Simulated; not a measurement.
Ribbons are cut from the relaxed Te2Mo monolayer (P-6m2, bond 2.74 Å, gap on the mesh 1.08 eV); N counts dimer lines (armchair) or zigzag chains, and the edge energy is per length, the mean of both edges over the sheet.

All numbers below come from an electronic-structure code, DFT PBE, scalar-relativistic, plane waves, PAW.

Cutoff 420 eV, Gaussian smearing of 0.05 eV, energies at zero smearing, symmetry of each start kept, collinear spin where a moment is listed.

| start | atoms | k mesh | edge energy (eV/Å) | period (Å) | gap on the mesh (eV) | highest filled level or Fermi level under vacuum (eV) | size of the moment (μB per cell) |
| --- | --- | --- | --- | --- | --- | --- | --- |
| zigzag, N = 5, edge spins started opposed | 15 | 1×1×15 | 0.459 | 3.526 | 0 | 4.40 | 0.80 |
| armchair, N = 5 | 15 | 1×1×6 | 0.322 | 6.570 | 0 | 4.48 | - |

A dash: not computed, or not clear enough to read.

Spin-orbit coupling is left out, which matters for the bands of heavy elements.

Edges run without spin may have a lower magnetic state.

Cost: 2 runs of about 65 core-minutes in all, on Intel Xeon 6975P-C (Granite Rapids) (shared hosts).